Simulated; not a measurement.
The system is VAs.

```
V As
1.0
     3.06811    0.00000    0.00000
     0.00000    3.06811    0.00000
     0.00000    0.00000    3.06811
V As
1 1
Direct
  0.00000 0.00000 0.00000
  0.50000 0.50000 0.50000
```

The cell was built by a generator and needn't be a form met in nature.

Program: an electronic-structure code. Alike in all runs: task single point; level PBE; potentials or basis built-in PAW; cell as given; cutoff (eV) 420; smearing fermi-dirac 0.05 eV.

**Question.** Order these runs on this cell by their pressure, lowest first.
A. spin off; k mesh 9 × 9 × 9
B. spin collinear, ferromagnetic start; fixed moment (μB) 1.0; k mesh 7 × 7 × 7
C. spin collinear, ferromagnetic start; fixed moment (μB) 1.5; k mesh 7 × 7 × 7
D. spin collinear, ferromagnetic start; fixed moment (μB) 4.0; k mesh 7 × 7 × 7
E. spin collinear, ferromagnetic start; fixed moment (μB) 3.0; k mesh 7 × 7 × 7

**Answer.** A (0.0 GPa), B (1.5 GPa), C (4.5 GPa), E (17.5 GPa), D (28.3 GPa).

Caveats: the total moment is fixed, so each spin has its own Fermi level (some runs); the thresholds are loose for stress (some runs); the pressure on the cell as given is tens of GPa (some runs).

Cost: 5 timed runs behind this (PBE single point; inputs of 2 atoms) took 0.67 to 1.3 s of wall time each (median 1 s), on 2 threads of Arm Neoverse V2. Launch command: `dft run input.yaml --threads 2 --pin off --max-ram 5632MiB --backend cpu --events-out ev --progress --plain --runs-dir out`. The hosts were shared, so the times are rough. The program was a development build.
